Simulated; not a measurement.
## Does the screen's order of Ti₃AlB₃ cells survive refinement?

These are results of DFT PBE, scalar-relativistic, plane waves, PAW, not measurements. The screen uses 420 eV, coarse Γ-centred meshes (up to 0.6 Å⁻¹ on the start cell), Gaussian smearing of 0.2 eV, tolerances of 0.08 eV/Å and 0.8 GPa and 16 steps at most, with the symmetry of each start kept. No spin polarisation. Energies are free energies per atom, good to about 0.1 eV/atom between metallic cells, end volumes are rough, and groups of ends are read at 0.1 Å.

The best distinct ends for Ti₃AlB₃, in the order of the screen (coordination counts B atoms around Al and Ti (those within 1.25 times the shortest such distance or 1.15 times the sum of covalent radii; a plus sign parts nearer from farther groups; the shortest distance is added where it is long for a bond; a slash parts the counts of unlike sites)):

| cell | form | sites | coordination | k mesh | V (Å³/atom) | ΔF (meV/atom) |
| --- | --- | --- | --- | --- | --- | --- |
| 1 | P-3m1 | Ti 2d, 2c, 2c; Al 2d; B 2d, 2d, 2d | Ti 6/12/13 from 6.2 Å, Al 1+3 from 3.8 Å | 6×6×1 | 11.8 | 0 |
| 2 | P3m1 | Ti 1b, 1c, 1b; Al 1a; B 1a, 1c, 1a | Ti 3/6/9, Al 2+3 from 3.5 Å | 6×6×2 | 12.1 | 127 |
| 3 | P4/mmm | Ti 2h, 1a; Al 1b; B 2g, 1c | Ti 5/6, Al 2 | 5×5×2 | 12.6 | 401 |

Each was then relaxed again at the same cutoff on a converged mesh (about 0.25 Å⁻¹ or finer for metals, 0.3 Å⁻¹ for insulators) with narrower smearing and tight tolerances.

Question: Does the order hold, and how far do the energies move?

Answer: The order holds; relative to cell 1, the largest shift is 12 meV/atom, for cell 2.

| cell | k mesh | smearing (eV) | V (Å³/atom) | ΔE (meV/atom) | shift from the screen (meV/atom) | gap on mesh (eV) |
| --- | --- | --- | --- | --- | --- | --- |
| 1 | 12×12×2 | 0.10 | 11.8 | 0 | 0 | 0.00 |
| 2 | 12×12×4 | 0.10 | 12.1 | 139 | 12 | 0.00 |
| 3 | 10×10×4 | 0.10 | 12.6 | 402 | 1 | 0.00 |

Energies count from cell 1; meshes are those of each computed cell. The screen's values are free energies at wide smearing, which favour metallic cells; the refined ones are extrapolated to zero smearing.

Trial moments fell under 0.15 μB along the way in P-3m1, P3m1 and P4/mmm; another start might hold them. Some types were kept out of the candidates beforehand, so the set may lack a known form.

Wall times with 7 to 14 atoms in the input, where recorded: PBE single point (3 runs), 9.1 to 14 s each; PBE cell relaxation (6 runs), 13 to 88 s each. They ran on one thread of Intel Xeon Platinum 8488C (Sapphire Rapids). Launch command: `dft run input.yaml --threads 1 --pin off --max-ram 2560MiB --backend cpu --events-out ev --progress --plain --runs-dir out`. The times give a sense of scale, and aren't a controlled comparison. The hosts were shared, and the program was a development build.
